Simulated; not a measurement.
Level of theory: DFT PBE, scalar-relativistic, plane waves, PAW. Settings: cutoff 420 eV, Γ-centred meshes spaced at most about 0.3 Å⁻¹, and about 0.25 Å⁻¹ or finer for metals (2π included), Gaussian smearing. No spin polarisation.

These are static total energies at zero pressure.

Two forms of B2As were relaxed alike.

1. Space group P4/nmm (No. 129), tetragonal, a = 2.556 Å, c = 12.418 Å. Around B on a site of symmetry -4m2 lie 4 B at 1.81 Å; B on a site of symmetry 4mm has 4 B at 1.94 Å, 1 As at 2.08 Å and 4 B at 2.56 Å; As has 1 B at 2.08 Å and 4 As at 2.56 Å.

2. Space group P-62m (No. 189), hexagonal, a = 7.032 Å, c = 3.048 Å. B on its first site has 2 B at 1.65 Å and 2 As at 2.19 Å; B on its second site is surrounded by 2 B at 1.65 Å and 1 As at 2.07 Å; As on a site of symmetry -6 is surrounded by 3 B at 2.19 Å; As on a site of symmetry -62m has 3 B at 2.07 Å.

Question: Which form is favoured at zero pressure, and by what margin per atom?

Answer: Cell 2 is lower, by 0.39 eV/atom. Cell 1 has space group P4/nmm (No. 129), 13.5 Å³/atom and no gap on its mesh; cell 2 has space group P-62m (No. 189), 14.5 Å³/atom and no gap. Counting As atoms around B (those within 1.25 times the shortest such distance or 1.15 times the sum of covalent radii; a plus sign parts nearer from farther groups; the shortest distance is added where it is long for a bond; a slash parts the counts of unlike sites), cell 1 has B 1/4+8 from 4.0 Å and cell 2 has B 1/2. Cell 1 holds B–B nets (shortest 1.81 Å) and As–As nets (shortest 2.56 Å); cell 2 holds B–B chains (shortest 1.65 Å). Even the lower one lies +0.56 eV/atom against the reference forms of the elements (uncorrected), so neither is stable at this level. Both come from invented guesses. The lowest form computed isn't among them: it has space group C2/m (No. 12), 12.0 Å³/atom and lies 58 meV/atom below the best shown.

Weakly bound directions are ill-defined at this level, which has no dispersion term (P4/nmm), and this can change margins and order among such cells. In P-62m an odd number of electrons in the primitive cell allows no gap without spin; a larger cell or a magnetic state could open one. Cells relaxed within their symmetry can be saddle points. Some structure types and database cells were kept out of the candidates from the start, so a known form may be missing.

The hexagonal form is clearly preferred over the tetragonal one, probably because it bonds arsenic better. Each As there has three B neighbours, whereas in the tetragonal form it has a single B neighbour and four As at 2.56 Å, too long for full single bonds. That As–As distance equals the a axis, so the arsenic net has to share its period with the boron net, which suggests a compromise between two mismatched layers.

The hexagonal form has a strain of its own. Its site symmetries hold As and its three B neighbours in one plane, while trivalent arsenic normally prefers a pyramid with a directed lone pair. Puckering might therefore lower the energy further.

Neither form contains the boron icosahedra through which this electron-deficient element usually satisfies its multicentre bonding, which probably contributes to their lying above the elements. The result fits known chemistry, in which zinc-blende BAs and the icosahedral subarsenide are the established compounds. The preference found here thus ranks two unfavourable structures and doesn't identify a ground state for B2As.
